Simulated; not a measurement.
# Fe: input and output

input.yaml

```yaml
crystal:
  lattice:
    - [2.316791, 0.0, 4.369081]
    - [1.158392, 2.006402, 0.0]
    - [2.316791, 0.0, -4.369081]
  atoms:
    - { symbol: Fe, position: [0.45833, 0.66667, 0.20833], spin: 4, spin_axis: [1.0, 0.0, 0.0] }
    - { symbol: Fe, position: [0.95833, 0.66667, 0.70833], spin: 4, spin_axis: [-0.5, 0.86602, 0.0] }
    - { symbol: Fe, position: [0.041665, 0.33333, 0.291665], spin: 4, spin_axis: [-0.49999, -0.86603, 0.0] }
    - { symbol: Fe, position: [0.541665, 0.33333, 0.791665], spin: 4, spin_axis: [1.0, 1.0e-05, 0.0] }
kpoints:
  mp_grid: { grid: [9, 9, 9], shift: [0, 0, 0] }
  band_path:
    path:
      - [0.0, 0.0, 0.0]
      - [0.49999961, 0.49999912, 0.49999961]
      - [0.33333307, 0.66666618, 0.33333307]
      - [0.0, 0.0, 0.0]
      - [0.5, 0.0, -0.5]
      - [0.99999961, 0.49999912, -3.9e-07]
      - [0.83333307, 0.66666618, -0.16666693]
      - [0.5, 0.0, -0.5]
      - [0.99999961, 0.49999912, -3.9e-07]
      - [0.49999961, 0.49999912, 0.49999961]
      - [0.83333307, 0.66666618, -0.16666693]
    npoints: 7
magnetization:
  noncollinear: true
  spin_orbit: false
scf:
  occupations: { method: gaussian, width: 0.0176 }
  lower_state_search: "off"
  max_iter: 200
hamiltonian:
  pseudopotentials: { kind: paw }
  xc: pbe
  hubbard:
    sites: [{ species: Fe, l: d, u_eff: 2.73 }]
    projectors: all-electron-ortho-atomic
basis:
  ecutwfc: 420
  fft_grid_basis: typed
output:
  forces: true
  stress: true
  eigenvalues: true
  bader: true
  populations: true
  elf: true
  write_potential: true
  volumetric_format: npy
  dos:
    e_range: [-12, 8]
    de: 0.05
    projected: { site_lists: { Fe: [Fe] } }
    method: { smearing: { sigma: 0.1, scheme: gaussian } }
  write_density: true
checkpoint:
  read: saved_state
```

Command:

```sh
dft run input.yaml --threads 2 --pin off --max-ram 5120MiB --backend cpu --events-out ev --progress --plain --runs-dir out
```

The saved state is an earlier solution for the same cell, perhaps on another mesh. Magnetic state (reached from a saved solution, and it need not be the lowest): Fe1 along (1.00, 0.00, 0.00), Fe2 along (1.00, 0.00, 0.00), Fe3 along (1.00, 0.00, 0.00), Fe4 along (1.00, 0.00, 0.00).

Excerpt of what it printed:

```
Fe: projections on atomic orbitals take those of the free atom [Ne] 3s2 3p6 3d6 4s2, of charge +0.00 (hamiltonian.pseudopotentials.projection_atoms); the dataset's partial waves leave at most 1.1e-6 of an orbital's norm unspanned inside its sphere
Pseudopotentials: kind: paw
Pseudopotential: Fe, paw, valence charge 16, recommended cutoff 420 eV (normal), Fe.paw
Functional definition: PBE
  exchange = pbe_x(kappa = kappa, mu = beta*pi^2/3)
  correlation = pbe_c(beta = beta)
Crystal: 4 atoms, lattice volume = 40.619 Å³
Basis set: ecut = 420 eV, 799 PW (Γ), exchange–correlation on 72×32×72 points (8 copies of the dense FFT grid, shifted against one another)
Bands: 78, of which v1, the nominal top of the filled ones, is band 64 counted from 1 (63 counted from 0)
Symmetry: 1 space group operations
Magnetic group: BNS 1.1 (UNI 1), of the structure as read, at distance tolerance 3.4e-5 Å
k-points: 729
Initial density: read from a saved state, or passed on in memory by an earlier SCF of this step, an earlier step, the calling program or the single point that the run made first
Starting moments: Σ|m| = 16 μB on 4 of 4 sites; this step starts from the density that it was given
Functional: x = pbe(κ = 0.804, μ = 0.2195), c = pbe(β = 0.0667)
SCF iter   1: F=—  Δρ=3.49e-2  dr2=1.28e-2  dr2_m=1.33e-1  |M|=1.04e1 ∫|m|=1.07e1 μB mc-row=0.0e0
SCF iter   2: F=—  Δρ=1.05e-2  dr2=3.04e-3  dr2_m=1.05e-2  |M|=1.04e1 ∫|m|=1.07e1 μB mc-row=0.0e0  defer=14
SCF iter   3: F=—  Δρ=7.28e-3  dr2=1.29e-3  dr2_m=5.11e-3  |M|=1.04e1 ∫|m|=1.07e1 μB mc-row=0.0e0  defer=44
SCF iter   4: F=—  Δρ=5.11e-3  dr2=1.67e-4  dr2_m=2.49e-3  |M|=1.04e1 ∫|m|=1.07e1 μB mc-row=0.0e0  defer=44
SCF iter   5: F=—  Δρ=3.60e-3  dr2=2.62e-5  dr2_m=1.23e-3  |M|=1.04e1 ∫|m|=1.07e1 μB mc-row=0.0e0  defer=44
SCF iter   6: F=—  Δρ=2.53e-3  dr2=3.07e-5  dr2_m=6.06e-4  |M|=1.05e1 ∫|m|=1.07e1 μB mc-row=0.0e0  defer=44
SCF iter   7: F=—  Δρ=1.78e-3  dr2=4.99e-6  dr2_m=3.04e-4  |M|=1.05e1 ∫|m|=1.07e1 μB mc-row=0.0e0  defer=44
SCF iter   8: F=—  Δρ=1.25e-3  dr2=4.66e-6  dr2_m=1.64e-4  |M|=1.05e1 ∫|m|=1.07e1 μB mc-row=0.0e0  defer=44
SCF iter   9: F=—  Δρ=5.00e-4  dr2=1.11e-5  dr2_m=2.42e-5  |M|=1.05e1 ∫|m|=1.08e1 μB mc-row=0.0e0  defer=47
SCF iter  10: F=—  Δρ=3.79e-4  dr2=3.10e-5  dr2_m=4.33e-6  |M|=1.05e1 ∫|m|=1.08e1 μB mc-row=0.0e0  defer=52
SCF iter  11: F=—  Δρ=3.50e-4  dr2=4.14e-5  dr2_m=3.39e-6  |M|=1.05e1 ∫|m|=1.08e1 μB mc-row=0.0e0  defer=52
SCF iter  12: F=—  Δρ=2.74e-4  dr2=2.25e-5  dr2_m=2.10e-6  |M|=1.05e1 ∫|m|=1.08e1 μB mc-row=0.0e0  defer=52
SCF iter  13: F=—  Δρ=1.08e-4  dr2=2.18e-6  dr2_m=7.98e-7  |M|=1.05e1 ∫|m|=1.08e1 μB mc-row=0.0e0  defer=52
SCF iter  14: F=—  Δρ=4.66e-5  dr2=3.66e-7  dr2_m=1.84e-7  |M|=1.05e1 ∫|m|=1.08e1 μB mc-row=0.0e0  defer=68
SCF iter  15: F=—  Δρ=1.22e-4  dr2=7.13e-6  dr2_m=2.34e-7  |M|=1.05e1 ∫|m|=1.08e1 μB mc-row=0.0e0  defer=68  recentre
SCF iter  16: F=-17912.3847 eV  Δρ=1.76e-5  dr2=5.94e-8  dr2_m=2.06e-8  |M|=1.05e1 ∫|m|=1.08e1 μB mc-row=0.0e0
SCF iter  17: F=-17912.3847 eV  Δρ=8.21e-6  dr2=1.25e-8  dr2_m=6.34e-9  |M|=1.05e1 ∫|m|=1.08e1 μB mc-row=0.0e0
Magnetization: |M| = 10.4657 μB,  M = (+10.4657, +0.0001, -0.0001) μB
Absolute magnetization: 10.7561 μB (∫|m|, with the PAW one-centre terms)
  site 0: m = (+2.6094,  0.0000,  0.0000) μB, |m| = 2.6094 μB  (R = 0.96 Å)
  site 1: m = (+2.6094, +0.0000,  0.0000) μB, |m| = 2.6094 μB  (R = 0.96 Å)
  site 2: m = (+2.6094, +0.0000,  0.0000) μB, |m| = 2.6094 μB  (R = 0.96 Å)
  site 3: m = (+2.6094, +0.0001,  0.0000) μB, |m| = 2.6094 μB  (R = 0.96 Å)
Free energy (F): -17912.3847 eV
Harris-Foulkes:  -17912.3847 eV  (|F-HF|=9.82e-9)
Internal energy: -17912.3840 eV  (E = F + TS)
E sigma→0 (E₀):  -17912.3844 eV
Entropy (-TS):   -0.0007 eV (-0.164 meV/atom)
Fermi energy:    21.3761 eV
--- Stress (GPa, compression-positive) ---
       76.2111      -0.2296       0.0000
       -0.2296      75.9406       0.0000
        0.0000       0.0000      27.5340
  P = ⅓ Tr σ = 59.8952 GPa (598.952 kbar)
--- Löwdin populations: 4 sites ---
  site symbol       q [e]
     0     Fe     15.8125
     1     Fe     15.8125
     2     Fe     15.8125
     3     Fe     15.8125
  spilling = 0.0117 (of n_electrons = 64.0000)
--- Bader charges: 4 sites ---
  site symbol  charge [e]  shift [e]  m_x [muB]  m_y [muB]  m_z [muB]
     0     Fe      0.0000     0.0000     2.6164     0.0000     0.0000
     1     Fe      0.0000     0.0000     2.6164     0.0000     0.0000
     2     Fe      0.0000     0.0000     2.6164     0.0000     0.0000
     3     Fe      0.0000     0.0000     2.6164     0.0001     0.0000
```

Total energies depend on the potentials used, so only differences within one code and one set of settings carry meaning.

Origin: a known structure type with other elements, at an estimated volume, so it need not be a known compound. Caveats: the k mesh is coarse if the cell is a metal; atoms or cell far from equilibrium.

It took 6.2 min on 2 threads of Intel(R) Xeon(R) 6975P-C (Granite Rapids), on a shared host, peak memory 3.7 GiB, starting from a saved density.
